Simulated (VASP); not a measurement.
Set up this calculation in VASP 6.6.1, as the native input.

```
Task                   : single point
Functional             : PBEsol
Potentials or basis    : VASP PAW PBE potentials, release 64 (P)
Cutoff                 : 520 eV
k mesh                 : 1 × 1 × 1
Occupations            : gaussian, width 0.02 eV
Spin                   : no spin polarisation
Further INCAR settings : ALGO = Fast; EDIFF = 1e-06
```

The structure of P4 lies in POSCAR:

```
P
1.0
   12.0000000000      0.0000000000      0.0000000000
    0.0000000000     12.5000000000      0.0000000000
    0.0000000000      0.0000000000     13.0000000000
P
4
Direct
    0.5646300000      0.5620400000      0.5596500000
    0.5646300000      0.4379600000      0.4403500000
    0.4353700000      0.5620400000      0.4403500000
    0.4353700000      0.4379600000      0.5596500000
```

These files were run (other wordings do the same):

INCAR

```
PREC     = Accurate       # precision mode
ENCUT    = 520            # plane-wave cutoff, eV
EDIFF    = 1E-6           # SCF threshold, eV
ISMEAR   = 0              # smearing method
SIGMA    = 0.02           # smearing width, eV
LREAL    = F              # projectors in reciprocal space
LASPH    = T              # aspherical terms in the spheres
NELM     = 60             # most SCF steps
ALGO     = Fast           # electronic algorithm
ISIF     = 2              # what is computed and relaxed
LWAVE    = F              # write WAVECAR
LCHARG   = T              # write CHGCAR
GGA      = PS             # functional
LELF     = T              # ELF
LVHAR    = T
```

KPOINTS

```
regular mesh
0
Gamma
  1 1 1
```

Potentials or basis: VASP PAW PBE potentials, release 64 (P).

Launch:

```console
$ cat potpaw_PBE.64/P/POTCAR > POTCAR
$ mpirun -np 1 vasp_std > vasp.out
```

It gave:

The gap between the frontier levels is 4.99 eV.

It took 2.4 min on 1 thread of Intel(R) Xeon(R) Platinum 8559C (Emerald Rapids), with other jobs on the host, peak memory 1.3 GiB.
